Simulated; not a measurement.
```yaml
crystal:
  lattice:
    - [0.0, 3.0726739203, 3.0726739203]
    - [3.0726739203, 0.0, 3.0726739203]
    - [3.0726739203, 3.0726739203, 0.0]
  atoms:
    - { symbol: La, position: [0.5, 0.5, 0.5] }
    - { symbol: As, position: [0.0, 0.0, 0.0] }
basis:
  ecutwfc: 420
  ecutrho_ratio: 4
kpoints:
  mp_grid: { grid: [6, 6, 6] }
hamiltonian:
  xc: pbe
scf:
  occupations: { method: gaussian, width: 0.05 }
output:
  forces: true
  stress: true
  eigenvalues: true
```

Question: What does this input ask for?

Answer: It asks for a single-point calculation of LaAs with PBE (scalar-relativistic), a cutoff of 420 eV (density cutoff 4 times that), a Γ-centred 6×6×6 mesh and Gaussian smearing of 0.05 eV, without spin polarisation. Forces, stress and eigenvalues are wanted.

Question: How large is the problem?

Answer: 26 valence electrons, 1139 plane waves at Γ, 48 symmetry operations and 16 irreducible k-points; it took 6 SCF iterations in all.

It took roughly 2.1 core-seconds on a shared host.

The start was a prototype's sites filled with these elements; the Crystallography Open Database holds the compound in this structure.
